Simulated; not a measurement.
Method: DFT PBE, scalar-relativistic, plane waves, PAW. Settings: cutoff 420 eV, Γ-centred meshes spaced at most about 0.3 Å⁻¹, and about 0.25 Å⁻¹ or finer for metals (2π included), Gaussian smearing. No spin polarisation.

Temperature and zero-point effects are left out.

**Question.** Which of these relaxed structures of Zr2Nb2F3 is the lowest in energy?
1.

```xyz
7
Lattice="4.9253 0.0000 0.0000 -2.4626 4.2654 0.0000 0.0000 0.0000 5.7892" Properties=species:S:1:pos:R:3 pbc="T T T"
Zr    0.0000    2.8436    3.6726
Zr    0.0000    0.0000    5.4955
Nb    2.4626    1.4218    5.5219
Nb    0.0000    2.8436    0.5778
F     3.6931    0.7114    3.7204
F     2.4626    2.8426    3.7204
F     1.2322    0.7114    3.7204
```

2.

```xyz
7
Lattice="2.4470 1.4128 4.9099 -2.4470 1.4128 4.9099 0.0000 -2.8255 4.9099" Properties=species:S:1:pos:R:3 pbc="T T T"
Zr    0.0000    0.0000    0.0000
Zr    0.0000    0.0000    7.3648
Nb    0.0000    0.0000    4.4158
Nb    0.0000    0.0000   10.3138
F     0.0000   -1.4128    2.4549
F     1.2235    0.7064    2.4549
F    -1.2235    0.7064    2.4549
```

3.

```xyz
7
Lattice="3.7016 0.0000 0.0000 -1.8508 3.2056 0.0000 0.0000 0.0000 9.2676" Properties=species:S:1:pos:R:3 pbc="T T T"
Zr    1.8508    1.0685    7.4240
Zr    0.0000    2.1371    1.8437
Nb    0.0000    2.1371    5.4765
Nb    1.8508    1.0685    3.7911
F     0.0000    2.1371    8.0086
F     1.8508    1.0685    1.2590
F     0.0000    0.0000    0.0000
```

**Answer.** 2. The next of these, cell 3, lies 76 meV/atom higher. Forms: cell 2 R-3m; cell 3 P-3m1; cell 1 P3m1. Counting F atoms around Nb and Zr (those within 1.25 times the shortest such distance or 1.15 times the sum of covalent radii; a plus sign parts nearer from farther groups; the shortest distance is added where it is long for a bond; a slash parts the counts of unlike sites): cell 2 has Zr 6/6 from 2.8 Å, Nb 3; cell 3 has Zr 3, Nb 1; cell 1 has Zr 3/6, Nb 3/6+6 from 3.6 Å. All come from invented guesses. The lowest form computed isn't among them: it has space group I4/mmm (No. 139), 15.3 Å³/atom and lies 0.36 eV/atom below the best shown.

In R-3m, P-3m1, P3m1 an odd number of electrons in the primitive cell allows no gap without spin; a larger cell or a magnetic state could open one. A magnetic state wasn't ruled out in cells without spin, among them R-3m, P-3m1, P3m1. Cells relaxed within their symmetry can be saddle points. Some candidate types were left out of the draw beforehand, so a known form may be missing.
